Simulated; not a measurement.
Method: DFT PBE, scalar-relativistic, plane waves, PAW. Settings: cutoff 420 eV, Γ-centred meshes spaced at most about 0.3 Å⁻¹, and about 0.25 Å⁻¹ or finer for metals (2π included), Gaussian smearing. No spin polarisation.

These are static total energies at zero pressure.

Compare these two cells of Ta3N, each relaxed at this level.

A.

```
CELL_PARAMETERS angstrom
3.02178 0.00000 0.00000
-1.51089 2.61694 0.00000
0.00000 0.00000 7.55758
ATOMIC_POSITIONS crystal
Ta 0.00000 0.00000 0.50000
Ta 0.33333 0.66667 0.17359
Ta 0.66667 0.33333 0.82640
N 0.00000 0.00000 0.00000
```

B.

```
CELL_PARAMETERS angstrom
4.64881 0.00000 0.00000
-2.32441 4.02599 0.00000
0.00000 0.00000 6.70503
ATOMIC_POSITIONS crystal
Ta 0.00000 0.00000 0.25000
Ta 0.00000 0.00000 0.75000
Ta 0.33333 0.66667 0.54943
Ta 0.66667 0.33333 0.04943
Ta 0.33333 0.66667 0.95057
Ta 0.66667 0.33333 0.45057
N 0.33333 0.66667 0.25000
N 0.66667 0.33333 0.75000
```

Question: Which is lower in energy, and by how much?

Answer: A is lower, by 0.83 eV/atom. A has space group P-3m1 (No. 164), 14.9 Å³/atom and no gap on its mesh; B has space group P6_3/mmc (No. 194), 15.7 Å³/atom and no gap. Counting Ta atoms around N (those within 1.25 times the shortest such distance or 1.15 times the sum of covalent radii; a plus sign parts nearer from farther groups), A has N 6 and B has N 2+3. The denser one is the lower, and pressure would at first widen the difference. In A, around Ta on a site of symmetry -3m lie 12 Ta at 3.02 Å; around Ta on a site of symmetry 3m lie 3 N at 2.18 Å and 12 Ta at 3.02–3.15 Å; N has 6 Ta at 2.18 Å. In B, around Ta on a site of symmetry -6m2 lie 3 N at 2.68 Å, 6 Ta at 3.00 Å and 8 Ta at 3.35 Å; around Ta on a site of symmetry 3m lie 1 N at 2.01 Å, 4 Ta at 2.69–2.76 Å, 3 N at 3.00 Å, 3 Ta at 3.00 Å and 3 Ta at 3.35 Å; N is surrounded by 2 Ta at 2.01 Å and 3 Ta at 2.68 Å. Origin: A, reached from a Materials Project cell; B, invented. The lowest form computed isn't among them: it has space group R-3m (No. 166), 15.0 Å³/atom and lies 113 meV/atom below the best shown.

These runs have no spin–orbit coupling, which can matter for Ta. Cells relaxed within their symmetry can be saddle points. Some structure types and database cells were kept out of the candidates from the start, so a known form may be missing.

A is favoured by a wide margin, and the main reason is probably how each cell accommodates nitrogen. In A, N sits in octahedral holes between close-packed Ta layers, the usual arrangement in interstitial nitrides of the early transition metals, with six equal Ta–N contacts at 2.18 Å through which N 2p states can mix with Ta 5d. In B, N has only two short contacts, at 2.01 Å on opposite sides; the three at 2.68 Å are too long to add much bonding. The short Ta–Ta distances of 2.69–2.76 Å suggest that part of the metal framework is also compressed, even though the cell as a whole is less dense.

Density alone doesn't settle the order, since the R-3m form is slightly less dense than A yet lower in energy. A is therefore the better of this pair but not the ground state of Ta3N. Whether any of these forms would resist separating into Ta metal and a nitrogen-richer nitride is a further question that energies at a single composition can't answer.
